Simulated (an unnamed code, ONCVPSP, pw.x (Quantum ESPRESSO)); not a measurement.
# Equation-of-state test of one ONCV potential (S (Z = 16))

```
Element                 : S
Generator               : ONCVPSP 4.0.1.1 (patched build)
Type                    : optimised norm-conserving Vanderbilt (ONCV)
Functional              : PBEsol
Relativity              : scalar-relativistic
Frozen core             : [Ne]
Valence charge          : 6
Reference configuration : 3s2 3p3 (charge +1)
Partial waves           : 3s: rc 1.45 bohr, ncon 3, nbas 6, qcut 5.3 1/bohr, 3 projectors, debl 2.8 Ha; 3p: rc 1.65 bohr, ncon 3, nbas 6, qcut 5.1 1/bohr, 2 projectors, debl 2.4 Ha
Local potential         : polynomial inside 1.15 bohr (lpopt 5, dvloc0 -1 Ha)
Core correction         : none
```

Atomic tests: cutoffs needed: 12 Ha and 24 Ha (the cutoffs (Ha) at which the residual kinetic energy of the hardest occupied pseudo-wave falls to 1 and 0.1 mHa per electron); ghost test: no bound ghost flagged; GHOST(+) flagged for s at 260.1 eV; largest excitation error: +33 meV (all-electron minus pseudo) for 3s2 3p1, out of 4 test configurations.

Crystal test: sc S in pw.x 7.5, no spin, 13³ k-points, Fermi–Dirac smearing 0.01 Ry, cutoffs 60/240 Ry. The reference is all-electron LAPW (unnamed code) with the same functional, mesh and smearing; V0 and B0 come from Birch–Murnaghan fits to the pressures at five volumes. Errors are pseudo minus all-electron; Δ is the rms difference of the E(V) curves that follow from these fits, minima aligned, over ±6 % about the mean V0. Mesh and smearing are coarse, so the numbers serve the comparison and aren't converged zero-temperature values; the lattice is a test structure that the element need not adopt.

| V (Å³/atom) | P all-electron (GPa) | P pseudo (GPa) |
| --- | --- | --- |
| 15.778 | 4.51 | 7.36 |
| 16.193 | 1.69 | 4.26 |
| 16.608 | -0.80 | 1.54 |
| 17.023 | -2.99 | -0.86 |
| 17.438 | -4.91 | -2.97 |

All-electron: a0 = 2.544 Å (V0 = 16.47 Å³/atom), B0 = 96.4 GPa.

Pseudopotential: mean pressure error (GPa): +2.36; a0 (Å): 2.565; a0 error (%): +0.80; B0 error (%): -0.7; Δ (meV/atom): 8.4. This is a poor potential for the solid.

Q: At the middle volume, how do free energy and pressure move when the wave cutoff is lowered (ecutrho kept at four times it)?

A:

| cutoff (Ry) | shift of F (meV/atom) | shift of P (GPa) |
| --- | --- | --- |
| 27 | +30.4 | -1.40 |
| 36 | +9.1 | -0.01 |
| 48 | +1.4 | -0.10 |

The run at the middle volume (84 k-points, 7 iterations) took about 9.8 s on one core of a shared host (Neoverse-N1, 64 threads, 124 GiB, load 53).
